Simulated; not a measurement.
Computed with DFT PBE, scalar-relativistic, plane waves, PAW. All cells share a 420 eV cutoff and Γ-centred k meshes spaced about 0.3 Å⁻¹ or finer (0.25 for metals, 2π included). No spin polarisation.

A search over trial structures of Sb2O gave this relaxed cell.

```xyz
3
Lattice="4.4238 0.1617 -0.0208 -0.3023 4.4721 0.0102 -2.0551 -2.3094 3.9798" Properties=species:S:1:pos:R:3 pbc="T T T"
Sb    1.9852    2.4175    1.9731
Sb    0.0811   -0.0931    1.9961
O     2.0607    2.3169   -0.0053
```

Wave vectors count in units of this cell's reciprocal vectors.

Task: Is this structure dynamically stable?

Result: No. The phonons on a 2×2×2 q mesh of the computed 3-atom cell go imaginary, to 128i cm⁻¹ at q = (0.00, 0.00, 0.00). (Phonon run: 10×10×10 k mesh, Gaussian smearing of 0.10 eV.) With atoms moved at random and symmetry off, it falls by 34 meV/atom into P1 (No. 1). Conventional cell: a = 4.364 Å, b = 4.591 Å, c = 4.884 Å, α = 62.6°, β = 65.0°, γ = 89.5°. Sb on its first site has 1 O at 2.03 Å and 2 Sb at 2.92–3.00 Å; Sb on its second site is surrounded by 1 O at 2.01 Å, 2 Sb at 2.92–3.00 Å and 1 O at 3.02 Å; O has 2 Sb at 2.01–2.03 Å.

```cif
data_structure
_symmetry_space_group_name_H-M 'P1'
_symmetry_Int_Tables_number 1
_cell_length_a 4.3636
_cell_length_b 4.5907
_cell_length_c 4.8842
_cell_angle_alpha 62.601
_cell_angle_beta 65.046
_cell_angle_gamma 89.468
_cell_volume 76.65
loop_
_atom_site_label
_atom_site_type_symbol
_atom_site_symmetry_multiplicity
_atom_site_Wyckoff_symbol
_atom_site_fract_x
_atom_site_fract_y
_atom_site_fract_z
_atom_site_occupancy
Sb1 Sb 1 a 0.77254 0.75806 0.50108 1
Sb2 Sb 1 a 0.29340 0.32516 0.49242 1
O1 O 1 a 0.43407 0.41679 0.00650 1
``` The phonon run warned that its eigensolver hadn't fully converged.

These runs have no spin–orbit coupling, which can matter for Sb. Phonons of metals hang on the k mesh and the smearing.

Wall-clock times, where recorded: PBE cell relaxation (2 runs, 3 atoms), 3.1 to 4 min each on one thread; PBE phonon run, 9.4 min on 3 threads. They ran on AMD EPYC 9R45 (Zen 5). Launch command of the longest: `dft run input.yaml --threads 3 --pin off --max-ram 7680MiB --backend cpu --events-out ev --progress --plain --runs-dir out`. The times give a sense of scale, and aren't a controlled comparison. The hosts were shared, so the times are rough. The program was a development build.
